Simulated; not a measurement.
**LaAs in the CsCl-type structure**

Computed with an electronic-structure code (plane waves, PAW, 420 eV cutoff): PBE, scalar-relativistic, no spin polarisation, 10×10×10 k-mesh, Gaussian smearing of 0.05 eV. The datasets are the program's generated set soft_2.

```cif
data_structure
_symmetry_space_group_name_H-M 'P 1'
_symmetry_Int_Tables_number 1
_cell_length_a 3.7450
_cell_length_b 3.7450
_cell_length_c 3.7450
_cell_angle_alpha 90.000
_cell_angle_beta 90.000
_cell_angle_gamma 90.000
_cell_volume 52.52
loop_
_atom_site_label
_atom_site_type_symbol
_atom_site_fract_x
_atom_site_fract_y
_atom_site_fract_z
_atom_site_occupancy
La1 La 0.00000 0.00000 0.00000 1
As1 As 0.50000 0.50000 0.50000 1
```

This is a trial structure; measured cells of the compound in the Crystallography Open Database are in space group Fm-3m (rock salt).

The cell above was scaled in volume, its shape and atoms being fixed by the lattice's symmetry. Energies are counted from the cell above.

Cell and atoms are those of this level's equilibrium.

| V (Å³/atom) | ΔE (meV/atom) | P from the stress (GPa) |
| --- | --- | --- |
| 24.817 | 17.49 | 4.14 |
| 25.211 | 8.92 | 2.88 |
| 25.737 | 2.08 | 1.34 |
| 26.262 | 0.00 | -0.05 |
| 26.787 | 2.23 | -1.30 |
| 27.312 | 8.37 | -2.44 |
| 28.100 | 24.10 | -3.94 |
| 28.888 | 46.68 | -5.24 |

Task: Do the energies and the pressures agree? Compare −ΔE/ΔV between neighbouring points (1 meV/Å³ = 0.1602 GPa) with the mean of their pressures.

Result: 
```
interval (Å³/atom)  −ΔE/ΔV (GPa)  mean P (GPa)
    24.82 to 25.21           3.5           3.5
    25.21 to 25.74           2.1           2.1
    25.74 to 26.26           0.6           0.6
    26.26 to 26.79          -0.7          -0.7
    26.79 to 27.31          -1.9          -1.9
    27.31 to 28.10          -3.2          -3.2
    28.10 to 28.89          -4.6          -4.6
```
They differ by 0.02 GPa at most.

Task: What do the two routes give for V0, B0 and B0′?

Result: A third-order Birch–Murnaghan fit of the energies: V0 = 26.24 Å³/atom, B0 = 66 GPa, B0′ = 4.0. A polynomial of P in ln V, with B = −dP/d ln V at P = 0: V0 = 26.24 Å³/atom, B0 = 66 GPa, B0′ = 4.1.

B0·V0 = 65.9 GPa × 26.24 Å³ = 10.80 eV/atom sets the scale: near the minimum ΔE ≈ ½ B0 V0 x², with x = V/V0 − 1, and a pressure of 0.7 GPa squeezes the volume by about 1 %. At the ends of the curve: x = −5.4 % predicts 15.9 meV/atom and the run gives 17.5; x = +10.1 % predicts 54.8 meV/atom and the run gives 46.7. The lopsidedness is anharmonic: atoms resist being pushed together more than being pulled apart.

Scalar-relativistic only: spin–orbit splittings of the heavy atoms' levels are missing. A displaced or strained copy of the relaxed cell lay 0.7 meV/atom lower, so on this mesh the structure isn't a minimum; in a metal a finer mesh can change so small a difference.

Time and hardware: 9 of the runs behind this (PBE single point; inputs of 2 atoms) needed 1.4 to 8.8 s of wall time each (median 1.6 s), on 2 threads of Arm Neoverse V2. Launch command: `dft run input.yaml --threads 2 --pin off --max-ram 2662MiB --backend cpu --events-out ev --progress --plain --runs-dir out`. The hosts were shared with other jobs. The program was a development build.
